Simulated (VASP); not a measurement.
# HgTe: molecular dynamics with the cell free or held by constraints

HgTe, F-43m (no. 216), 8 atoms in the cell. PBE, constrained or biased molecular dynamics; PAW potentials Hg, Te (PBE set).

| Held coordinates | Spread of the volume (Å³) | Time (s) |
|---|---|---|
| none | 3.03 | 143 |
| volume held, shape free | 0.00 | 131 |
| angles held, lengths free | 1.59 | 127 |
| lengths in step, angles held | 2.19 | 142 |

Limits: each run has its own random start, so only a spread that vanishes tells of a constraint; the run is only 0.12 ps long, so its averages are rough.

## Input of the first row

INCAR:
```
SYSTEM = HgTe
PREC = Normal
EDIFF = 1E-5
LREAL = .False.
ALGO = Normal
NELMIN = 4
ISYM = 0
LWAVE = .False.
LCHARG = .False.
IBRION = 0
ISIF = 3
TEBEG = 500
POTIM = 2.0
RANDOM_SEED = 975605 0 0
ENCUT = 320
ISMEAR = 0
SIGMA = 0.05
MDALGO = 3
LANGEVIN_GAMMA = 10 10
LANGEVIN_GAMMA_L = 10
PMASS = 1000
NSW = 60
```

KPOINTS:
```
k-points
0
Gamma
  3 3 3
```

POSCAR:
```
HgTe
1.0
    6.4290000000      0.0000000000      0.0000000000
    0.0000000000      6.4290000000      0.0000000000
    0.0000000000      0.0000000000      6.4290000000
Hg Te
4 4
Direct
    0.0000000000      0.0000000000      0.0000000000
    0.0000000000      0.5000000000      0.5000000000
    0.5000000000      0.0000000000      0.5000000000
    0.5000000000      0.5000000000      0.0000000000
    0.2500000000      0.2500000000      0.2500000000
    0.2500000000      0.7500000000      0.7500000000
    0.7500000000      0.2500000000      0.7500000000
    0.7500000000      0.7500000000      0.2500000000
```

Commands:
```
cat potpaw_PBE.64/Hg/POTCAR potpaw_PBE.64/Te/POTCAR > POTCAR
mpirun -np 4 vasp_std > vasp.out
```

ICONST of row 4:
```
LA 1 2 0
LA 1 3 0
LA 2 3 0
LR 1 0
LR 2 0
LR 3 0
S 1.0 0.0 0.0 0.0 0.0 0.0 0
S 0.0 1.0 0.0 0.0 0.0 0.0 0
S 0.0 0.0 1.0 0.0 0.0 0.0 0
S 0 0 0 1 -1 0 0
S 0 0 0 1 0 -1 0
```

VASP 6.6.1 took 143 s on 4 cores (Intel Xeon 6975P-C (Granite Rapids)), a shared host.
